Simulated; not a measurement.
Theory: DFT PBE, scalar-relativistic, plane waves, PAW, and for the lanthanide a 4f-in-core norm-conserving potential. Each cell gets a short relaxation within its symmetry: 770 eV, a coarse mesh through Γ, smearing of 0.2 eV, at most 16 steps to 0.08 eV/Å and 0.8 GPa. No spin polarisation. Energies are free energies per atom, good to about 0.1 eV/atom between metallic cells, end volumes are rough, and groups of ends are read at 0.1 Å.

Two trial cells of ErB4O, not yet relaxed:

Cell 1.

```cif
data_structure
_symmetry_space_group_name_H-M 'P-6m2'
_symmetry_Int_Tables_number 187
_cell_length_a 3.6972
_cell_length_b 3.6972
_cell_length_c 6.3354
_cell_angle_alpha 90.000
_cell_angle_beta 90.000
_cell_angle_gamma 120.000
_cell_volume 75.00
loop_
_atom_site_label
_atom_site_type_symbol
_atom_site_symmetry_multiplicity
_atom_site_Wyckoff_symbol
_atom_site_fract_x
_atom_site_fract_y
_atom_site_fract_z
_atom_site_occupancy
Er1 Er 1 a 0.00000 0.00000 0.00000 1
B1 B 2 i 0.66667 0.33333 0.13516 1
B2 B 1 c 0.33333 0.66667 0.00000 1
B3 B 1 f 0.66667 0.33333 0.50000 1
O1 O 1 b 0.00000 0.00000 0.50000 1
```

Cell 2.

```cif
data_structure
_symmetry_space_group_name_H-M 'P-6m2'
_symmetry_Int_Tables_number 187
_cell_length_a 3.8114
_cell_length_b 3.8114
_cell_length_c 5.4926
_cell_angle_alpha 90.000
_cell_angle_beta 90.000
_cell_angle_gamma 120.000
_cell_volume 69.10
loop_
_atom_site_label
_atom_site_type_symbol
_atom_site_symmetry_multiplicity
_atom_site_Wyckoff_symbol
_atom_site_fract_x
_atom_site_fract_y
_atom_site_fract_z
_atom_site_occupancy
Er1 Er 1 b 0.00000 0.00000 0.50000 1
B1 B 3 j 0.17823 0.82177 0.00000 1
B2 B 1 f 0.66667 0.33333 0.50000 1
O1 O 1 d 0.33333 0.66667 0.50000 1
```

Q: Does the order of the two change on relaxation?

A: As given, cell 2 is lower by 0.72 eV/atom. Relaxed, cell 1 is lower by 0.35 eV/atom, so the order turns round. Cell 1 goes from P-6m2 at 12.5 Å³/atom to P-6m2 at 13.9 Å³/atom and gains 1.17 eV/atom. Cell 2 goes from P-6m2 at 11.5 Å³/atom to P-6m2 at 11.9 Å³/atom and gains 0.10 eV/atom. The closest pair in cell 1 goes from B–B at 1.71 Å to B–B at 1.49 Å. The closest pair in cell 2 goes from B–B at 1.77 Å to B–B at 1.74 Å. At the end: the shortest distance is 1.49 Å (B–B) in cell 1 and 1.74 Å (B–B) in cell 2. Cell 1 holds B–B chains (shortest 1.49 Å); cell 2 holds B–B units of three or more atoms (shortest 1.74 Å). The lowest end among all the guesses of this search lies 0.98 eV/atom under the better of the two.

The lanthanide is trivalent by construction, without f bands, f moments or other valences.

Of two of the runs behind this (PBE cell relaxation; inputs of 6 atoms), the shorter took 35 s of wall time and the longer 71 s, on one thread of Intel Xeon Platinum 8259CL (Skylake/Cascade Lake). Launch command: `dft run input.yaml --threads 1 --pin off --max-ram 2816MiB --backend cpu --events-out ev --progress --plain --runs-dir out`. The hosts were shared with other jobs. The program was a development build.
